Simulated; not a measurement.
# VP2 (CdI2 type): other levels of theory at one geometry

One table from this session's results is given with a row withheld; the runs are named, their logs left out.

Program: an electronic-structure code. Level of theory: DFT at several levels, plane waves, PAW. These are calculated values, not measurements.

1 further run of the same task is left out (set aside as unsound or not needed). Runs told in other sessions of the task aren't counted.

## The system as given

Symmetry: P-3m1, No. 164, trigonal system. The conventional cell has a = 3.002 Å, b = 3.002 Å, c = 5.215 Å, α = 90.00°, β = 90.00°, γ = 120.00°. V (site symmetry -3m) has 6 P at 2.40 Å in its first shell of neighbours. Around P (site symmetry 3m) lie 3 V at 2.40 Å and 3 P at 2.58 Å.

Coordinates:

```cif
data_structure
_symmetry_space_group_name_H-M 'P 1'
_symmetry_Int_Tables_number 1
_cell_length_a 3.0020
_cell_length_b 3.0020
_cell_length_c 5.2146
_cell_angle_alpha 90.000
_cell_angle_beta 90.000
_cell_angle_gamma 120.000
_cell_volume 40.70
loop_
_atom_site_label
_atom_site_type_symbol
_atom_site_fract_x
_atom_site_fract_y
_atom_site_fract_z
_atom_site_occupancy
V1 V 0.00000 0.00000 0.00000 1
P1 P 0.33333 0.66667 0.31736 1
P2 P 0.66667 0.33333 0.68264 1
```

An earlier run at PBE left this cell at 13.566 Å³/atom and 0.00 GPa (12×12×8 mesh), no gap, no moment left.

Levels to run: PBE+SOC, moments along [001]; r²SCAN; PBEsol; LDA. Hardware: 2 threads of Arm Neoverse V1, shared host.

Set-up of the first run:

input.yaml reads:

```yaml
crystal:
  lattice:
    - [3.0020050078, 0.0, 0.0]
    - [-1.5010025039, 2.5998125991, 0.0]
    - [0.0, 0.0, 5.2146020184]
  atoms:
    - { symbol: V, position: [0.0, 0.0, 0.0], spin: 1.0, spin_axis: [0.0, 0.0, 1.0] }
    - { symbol: P, position: [0.3333333333, 0.6666666667, 0.3173646707] }
    - { symbol: P, position: [0.6666666667, 0.3333333333, 0.6826353293] }
basis:
  ecutwfc: 420
  ecutrho_ratio: 4
kpoints:
  mp_grid: { grid: [12, 12, 8] }
hamiltonian:
  xc: pbe
scf:
  occupations: { method: gaussian, width: 0.05 }
output:
  forces: true
  stress: true
  eigenvalues: true
  populations: true
  dos: { projected: true, de: 0.02 }
  write_density: true
  write_potential: true
  elf: true
  volumetric_format: npy
magnetization:
  noncollinear: true
  spin_orbit: true
```

Started as:

```bash
> dft run input.yaml --threads 2 --pin off --max-ram 2662MiB --backend cpu --events-out ev --progress --plain --runs-dir out
```

Steps of the session up to this table: PBE+SOC, moments along [001]; r²SCAN; PBEsol; LDA.

One table of the session follows, with a row left open; its other results are not shown here.

```
                       level  pressure (GPa)
                         PBE             0.0
                         LDA               ?
                      PBEsol            -5.4
PBE+SOC, moments along [001]             0.0
                      r²SCAN            -1.0
```

Q: Estimate the row for LDA from the others.

As computed: pressure (GPa): -8.3. In the column «pressure (GPa)» it is the lowest.

Total energies of different levels have different zeros and can't be compared.

Limits of these values: Warnings in the runs' records: seeded moment not kept, stress scf threshold loose, stability check not made.

Run times: 5 timed runs behind this (inputs of 3 atoms) took 6.1 to 60 s of wall time each (median 25 s), on 2 threads of Arm Neoverse V1. Of these: PBEsol single point, 6.1 s; LDA single point, 6.3 s; r2SCAN single point, 25 s; PBE single point with spin-orbit coupling, 60 s. The times give a sense of scale, and aren't a controlled comparison. The machines were shared, and the program was a development build.
